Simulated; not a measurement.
# What DFT gives for Si

```yaml
crystal:
  lattice:
    - [-2.18451, 0.02934, 3.72094]
    - [-0.02867, -4.38786, -0.05159]
    - [2.20404, 0.05797, 3.73247]
  atoms:
    - { symbol: Si, position: [0.14114, 0.90490, 0.15102] }
    - { symbol: Si, position: [0.64072, 0.58796, 0.63857] }
    - { symbol: Si, position: [0.85338, 0.06712, 0.84584] }
    - { symbol: Si, position: [0.38022, 0.38745, 0.33297] }
```

Level: revPBE, no spin polarisation; 420 eV; 5×4×5 (shifted by 0, 0, 0.5 steps) mesh; fermi-dirac occupations (width 0.0546 eV); the program, fixed geometry.

Question: Is the cell too large or too small?

Answer: The pressure is -1.7 GPa (compression positive), so with the atoms held at these fractions the cell would first shrink; the forces are large, so a full relaxation may end otherwise. The principal stresses -5.9, -4.6, 5.4 GPa differ, so its shape would change too.

Question: Where is the largest force?

Answer: The largest is on Si4: 1.88 eV/Å, components (0.18, 0.78, -1.70). It makes 171° with the line to a nearest neighbour, Si2 at 2.27 Å, pointing away from it.

Question: Metal or insulator?

Answer: It is a metal, with about 1.9 states/eV a cell as the mean within 0.25 eV of the Fermi level, mostly Si p (72 %) and Si s (21 %).

Origin: a cell with some sites substituted, so it need not be a known compound. Caveats: the k mesh is coarse if the cell is a metal; atoms or cell far from equilibrium; forces of this functional can be a tenth off on these datasets.

Timing: the run behind this (4 atoms in its input) took 40 s of wall time on 2 threads (processor not recorded). Launch command: `dft run input.yaml --threads 2 --pin off --max-ram 2560MiB --backend cpu --events-out ev --progress --plain --runs-dir out`. The program was a development build.
